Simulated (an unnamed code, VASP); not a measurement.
**Two plane-wave programs on KH**

```xyz
2
Lattice="3.3644 0.0000 0.0000 0.0000 3.3644 0.0000 0.0000 0.0000 3.2961" Properties=species:S:1:pos:R:3 pbc="T T T"
K     0.0000    0.0000    0.0000
H     1.6822    1.6822    1.6481
```

Change from the starting cell: uniaxial_z strain -2.0%.

Alike in both runs: task single point; functional PBE; k mesh 8 × 8 × 8; occupations fermi-dirac, width 0.02 eV; no spin polarisation.

```csv
,VASP,unnamed code
version,VASP 6.6.1,unnamed code
potentials or method,"VASP PAW PBE potentials, release 64 (K_sv, H)","plane waves, PAW"
plane-wave cutoff (eV),520,420
valence electrons in the cell,10,10
```

The unnamed code gave:

* gap on the k mesh at the Fermi level (eV): 2.24
* pressure (GPa): 1.1
* largest component of the traceless stress (GPa): 0.88

**Question.** Which values does VASP return?

**Answer.** gap on the k mesh at the Fermi level (eV): 2.23; pressure (GPa): 1.1; largest component of the traceless stress (GPa): 0.88.

A k mesh can miss the band edges.
